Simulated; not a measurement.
## Li₂CuSn, a slab in vacuum

```yaml
crystal:
  lattice:
    - [4.38199, 0.00000, 0.00000]
    - [-0.00722, -4.29494, 0.00000]
    - [0.00000, 0.00000, 16.37998]
  atoms:
    - { symbol: Li, position: [0.36709, 0.65099, 0.05448] }
    - { symbol: Li, position: [0.89102, 0.12084, 0.23488] }
    - { symbol: Sn, position: [0.86284, 0.11657, 0.04749] }
    - { symbol: Sn, position: [0.32901, 0.61833, 0.24677] }
    - { symbol: Cu, position: [0.37549, 0.13143, 0.13339] }
    - { symbol: Cu, position: [0.86132, 0.57172, 0.33760] }
    - { symbol: Li, position: [0.86891, 0.63067, 0.14632] }
    - { symbol: Li, position: [0.37902, 0.13308, 0.33835] }
```

Single point with r2SCAN, collinear spin. Cutoff 500 eV, PAW datasets, 4×4×1 (shifted by 0.5, 0, 0 steps) k mesh, fermi-dirac filling (width 0.0224 eV).

No atom carries over 0.3 μB, and the net moment is 0.23 μB a cell; the state need not be the lowest.

Is it stable against the elements?

0.07 eV an atom against the elements' usual phases (free molecules for gases, crystals otherwise, with no correction for O₂ or N₂), so at this geometry it isn't bound against them. Relaxing would lower it.

What do density and ELF say about some of the short contacts?

Li–Cu at 2.44 Å: least valence density 0.12 e/Å³ and ELF 0.03 there. Sn–Cu at 2.54 Å: least valence density 0.37 e/Å³ and ELF 0.35 there. Li–Li at 2.56 Å: least valence density 0.06 e/Å³ and ELF 0.06 there. These are pseudo-fields; inside the PAW spheres they differ from the all-electron ones.

Which atom feels the largest force, and which way?

The largest is on Sn4: 1.17 eV/Å, components (1.16, -0.15, -0.08). It makes 148° with the line to a nearest neighbour, Cu6 at 2.54 Å, pointing away from it.

How is the charge shared?

Bader charges in e: Li +0.83 to +0.87, Cu -0.82 to -0.68, Sn -1.08 to -0.83. In the mean Li gives up most and Sn takes most.

Is there a gap?

It is a metal, with about 4.3 states/eV a cell as the mean within 0.25 eV of the Fermi level, mostly Sn p (62 %).

Origin: a slab in vacuum, so it need not be a known compound. Caveats: the exchange-correlation potential is rough where the density is thin; the k mesh is coarse if the cell is a metal; stress is the mean over slab and vacuum.

Cost: the run behind this (8 atoms in its input) took 6 min (wall time) on one thread (processor not recorded). The program was a development build.
